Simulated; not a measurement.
All numbers below come from an electronic-structure code, DFT PBE, scalar-relativistic, plane waves, PAW. Settings: cutoff 420 eV, Γ-centred meshes spaced at most about 0.3 Å⁻¹, and about 0.25 Å⁻¹ or finer for metals (2π included), Gaussian smearing. No spin polarisation.

Each guess is relaxed in cell and atoms at zero pressure, on a coarse mesh first where it starts far from rest and then on a converged one. The steps can't lower the symmetry of the start, but it can rise. Energies are static (0 K, no zero-point motion).

Two unrelaxed guesses for Al₃Co₂Ru:

A. (collinear spin from parallel moments)

```
CELL_PARAMETERS angstrom
4.24538 0.00000 0.00000
-2.12269 3.67661 0.00000
0.00000 0.00000 5.19951
ATOMIC_POSITIONS crystal
Al 0.33333 0.66667 0.33333
Al 0.66667 0.33333 0.66667
Al 0.00000 0.00000 0.00000
Co 0.33333 0.66667 0.83333
Co 0.66667 0.33333 0.16667
Ru 0.00000 0.00000 0.50000
```

B. (collinear spin from parallel moments)

```
CELL_PARAMETERS angstrom
3.00194 0.00000 0.00000
0.00000 3.00194 0.00000
0.00000 0.00000 9.00581
ATOMIC_POSITIONS crystal
Al 0.00000 0.00000 0.00000
Al 0.00000 0.00000 0.33333
Al 0.00000 0.00000 0.66667
Co 0.50000 0.50000 0.16667
Co 0.50000 0.50000 0.83333
Ru 0.50000 0.50000 0.50000
```

Question: Where do they end, and which end is lower?

Answer: A ends lower, by 21 meV/atom. A: P-3m1 at 13.5 Å³/atom → P-3m1 at 12.3 Å³/atom; B: P4/mmm at 13.5 Å³/atom → P4/mmm at 12.3 Å³/atom. Counting all near atoms (those within 1.25 times the shortest distance at each site; a plus sign parts nearer from farther groups), the end of A and the end of B both have Al 8+6, Co 8+6, Ru 8+6. End of A. Conventional cell: a = 4.110 Å, c = 5.046 Å. Al on a site of symmetry 3m is surrounded by 5 Co at 2.47–2.58 Å, 3 Ru at 2.53 Å and 6 Al at 2.89–2.96 Å; Co has 8 Al at 2.47–2.58 Å, 3 Co at 2.89 Å and 3 Ru at 2.92 Å; Ru is surrounded by 8 Al at 2.52–2.53 Å and 6 Co at 2.92 Å; 1 more site not described. End of B. Conventional cell: a = 2.914 Å, c = 8.706 Å. Al on a site of symmetry 4mm has 4 Co at 2.51 Å, 4 Ru at 2.56 Å and 6 Al at 2.84–3.03 Å; around Co lie 8 Al at 2.49–2.51 Å, 5 Co at 2.79–2.91 Å and 1 Ru at 2.96 Å; Ru is surrounded by 8 Al at 2.56 Å, 4 Ru at 2.91 Å and 2 Co at 2.96 Å; 1 more site not described.

Shaken at random and relaxed again, the end of A came back. Shaken at random and relaxed again, the end of B came back. For metals, differences of a few meV/atom aren't resolved.
